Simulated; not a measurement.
## Structure search for Be₂Se₃

Level of theory: DFT PBE, scalar-relativistic, plane waves, PAW. Settings: cutoff 420 eV, Γ-centred meshes spaced at most about 0.3 Å⁻¹, and about 0.25 Å⁻¹ or finer for metals (2π included), Gaussian smearing. No spin polarisation.

The zero of energy is the elements' standard structures at the same level; no fitted shifts are applied.

These are static total energies at zero pressure. Larger cells and other orderings weren't all tried, so the list isn't exhaustive. No dispersion correction is applied, so the spacing and binding between layers, chains or molecules are poorly described (P1, R3m), and this can change margins and order among such cells. Kohn–Sham gaps at this level usually fall short of measured ones. The reference form of Se is held partly by dispersion forces, which this level lacks.

Invented guesses were relaxed alike, and ends that match in structure were merged. ΔE counts from the first row. Coordination counts Se atoms around Be (those within 1.25 times the shortest such distance or 1.15 times the sum of covalent radii; a slash parts the counts of unlike sites). The ends were matched against large subsets of the Crystallography Open Database and the Materials Project, so a missing match doesn't prove that a structure is unreported.

| # | reached from | type and space group | atoms | Å³/atom | coordination | ΔE (meV/atom) | gap on mesh (eV) | in databases |
| --- | --- | --- | --- | --- | --- | --- | --- | --- |
| 1 | a relaxed cell, shaken at random and relaxed again | P1 (No. 1) | 10 | 20.9 | Be 4 | 0 | 1.01 | no match |
| 2 | a cell proposed by chemical analogy | Imm2 (No. 44) | 5 | 19.2 | Be 4 | 30 | 0.00 | no match |
| 3 | a cell proposed by chemical analogy | P-4m2 (No. 115) | 5 | 20.6 | Be 4 | 45 | 0.00 | no match |
| 4 | random cell | Amm2 (No. 38) | 5 | 19.7 | Be 4 | 103 | 0.00 | no match |
| 5 | a cell proposed by chemical analogy | R3m (No. 160) | 5 | 18.3 | Be 4/6 | 188 | 0.00 | no match |

The lowest: Space group P1 (No. 1), triclinic, a = 3.709 Å, b = 3.773 Å, c = 17.163 Å, α = 87.5°, β = 89.8°, γ = 60.6°. Be on its first site is surrounded by 4 Se at 2.22–2.31 Å; Be on its second site has 4 Se at 2.22–2.31 Å; Be on its third site has 4 Se at 2.22–2.32 Å; around Be on its fourth site lie 4 Se at 2.22–2.32 Å; Se on its first site is surrounded by 3 Be at 2.25–2.31 Å and 1 Se at 2.70 Å; 5 more sites not described. Its energy over the elements is −0.426 eV/atom. It lies below the elements, which doesn't yet make it stable against other compounds or structures. An observed structure of this formula, if there is one, may be missing.

```
CELL_PARAMETERS angstrom
3.70906 0.00000 0.00000
1.85422 3.28565 0.00000
0.07486 0.81340 17.14355
ATOMIC_POSITIONS crystal
Be 0.68851 0.92034 0.64558
Be 0.39530 0.91799 0.14549
Be 0.26210 0.28544 0.85532
Be 0.45159 0.28143 0.35526
Se 0.00213 0.27723 0.60618
Se 0.72636 0.27491 0.10613
Se 0.60709 0.59903 0.89377
Se 0.79152 0.59503 0.39377
Se 0.31719 0.94683 0.74933
Se 0.73757 0.94308 0.24918
```

The second: Space group Imm2 (No. 44), orthorhombic, a = 3.594 Å, b = 8.880 Å, c = 6.006 Å. Be has 4 Se at 2.22–2.26 Å; Se on a site of symmetry m has 3 Be at 2.22–2.26 Å; Se on a site of symmetry mm2 is surrounded by 2 Be at 2.22 Å. Counting Se atoms around Be, the first and the second both have Be 4. Cells relaxed within their symmetry can be saddle points.

```cif
data_structure
_symmetry_space_group_name_H-M 'Imm2'
_symmetry_Int_Tables_number 44
_cell_length_a 3.5940
_cell_length_b 8.8802
_cell_length_c 6.0060
_cell_angle_alpha 90.000
_cell_angle_beta 90.000
_cell_angle_gamma 90.000
_cell_volume 191.68
loop_
_atom_site_label
_atom_site_type_symbol
_atom_site_symmetry_multiplicity
_atom_site_Wyckoff_symbol
_atom_site_fract_x
_atom_site_fract_y
_atom_site_fract_z
_atom_site_occupancy
Be1 Be 4 d 0.50000 0.32850 0.23291 1
Se1 Se 4 d 0.00000 0.66043 0.01567 1
Se2 Se 2 a 0.50000 0.50000 0.50285 1
```

Some structure types and database cells were kept out of the candidates from the start, so a known form may be missing.
